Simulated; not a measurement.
Method: DFT PBE, scalar-relativistic, plane waves, PAW. All cells share a 420 eV cutoff and Γ-centred k meshes spaced at most about 0.3 Å⁻¹ (about 0.25 or finer for metals, 2π included). No spin polarisation.

Temperature and zero-point effects are left out.

Question: Order these relaxed structures of Nb3H by energy, lowest first, with the energy over the lowest of them.
1.

Space group Fm-3m (No. 225). a = 6.325 Å, b = 6.325 Å, c = 6.325 Å, α = 90.00°, β = 90.00°, γ = 90.00°
```
atom  site  symmetry       x       y       z
  Nb    4b      m-3m  0.5000  0.0000  0.0000
  Nb    8c      -43m  0.2500  0.7500  0.7500
   H    4a      m-3m  0.0000  0.0000  0.0000
```

2.

Space group I4/mmm (No. 139). a = 3.872 Å, b = 3.872 Å, c = 8.397 Å, α = 90.00°, β = 90.00°, γ = 90.00°
| atom | site | symmetry | x | y | z |
| --- | --- | --- | --- | --- | --- |
| Nb | 4d | -4m2 | 0.0000 | 0.5000 | 0.2500 |
| Nb | 2b | 4/mmm | 0.5000 | 0.5000 | 0.0000 |
| H | 2a | 4/mmm | 0.0000 | 0.0000 | 0.0000 |

Answer: 1 (0 meV/atom), 2 (11 meV/atom). Forms: cell 1 BiF3 (D0_3) type, Fm-3m; cell 2 TiAl3 (D0_22) type, I4/mmm. Counting Nb atoms around H (those within 1.25 times the shortest such distance or 1.15 times the sum of covalent radii; a plus sign parts nearer from farther groups): cell 1 has H 8+6; cell 2 has H 12. Both come from invented guesses. Shaken at random and relaxed again, cell 2 falls into a cell with space group P-1 (No. 2), 0.94 eV/atom lower, so it is a saddle point or a shallow minimum. The lowest form computed isn't among them: it has space group C2/c (No. 15), 14.3 Å³/atom and lies 0.93 eV/atom below the best shown. Even the lowest of the cells shown lies +0.82 eV/atom against the elements.

For metals, differences of a few meV/atom aren't resolved. With hydrogen, zero-point motion can shift such differences by 10 meV/atom or more. Cells without such a test can be saddle points. Some structure types and database cells were kept out of the candidates from the start, so a known form may be missing.
